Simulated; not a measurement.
**Is this Ir2Ru3 structure a true minimum?**

The structure comes from a generated guess, relaxed at this level; another structure or a mixture of phases may lie lower.

The calculation used DFT PBE, scalar-relativistic, plane waves, PAW. Plane waves to 420 eV, a k mesh through Γ of 20×20×20 on the computed 5-atom cell and Gaussian smearing (0.10 eV); no spin polarisation.

The cell below (5 atoms, space group I4/mmm (No. 139)) is relaxed within its symmetry.

```cif
data_structure
_symmetry_space_group_name_H-M 'P 1'
_symmetry_Int_Tables_number 1
_cell_length_a 9.7778
_cell_length_b 9.7778
_cell_length_c 9.7778
_cell_angle_alpha 164.076
_cell_angle_beta 164.076
_cell_angle_gamma 22.594
_cell_volume 70.35
loop_
_atom_site_label
_atom_site_type_symbol
_atom_site_fract_x
_atom_site_fract_y
_atom_site_fract_z
_atom_site_occupancy
Ru1 Ru 0.70194 0.70194 0.00000 1
Ru2 Ru 0.29806 0.29806 0.00000 1
Ru3 Ru 0.50000 0.50000 0.00000 1
Ir1 Ir 0.90040 0.90040 0.00000 1
Ir2 Ir 0.09960 0.09960 0.00000 1
```

For the test a repeat of it with 10 atoms (edges 3.83, 3.83, 9.78 Å) was strained at random (σ = 1.5 % a component), the atoms were moved at random (σ = 0.15 Å), and all was relaxed again on a coarse 6×6×6 mesh (in the run’s order of axes) with 0.20 eV smearing, with no symmetry imposed.

These runs have no spin–orbit coupling, which can matter for Ir.

Problem. Does it come back?

Solution. It returns, within 1 meV/atom of the unmoved cell on that mesh and with the same symmetry when read at 0.1 Å. So it is stable against the distortions that fit this cell and that this random move excites. Modes that don't fit the cell aren't tested.

Wall times, where recorded: PBE single point (10 atoms), 15 s; PBE cell relaxation (2 runs, 5 to 10 atoms), 5.4 to 6.2 min each. They ran on 4 threads of Intel Xeon at 2.5 GHz (Skylake/Cascade Lake). Launch command: `dft run input.yaml --threads 4 --pin off --max-ram 8192MiB --backend cpu --events-out ev --progress --plain --runs-dir out`. This isn't a like-for-like benchmark. The hosts were shared, so the times are rough. The program was a development build.
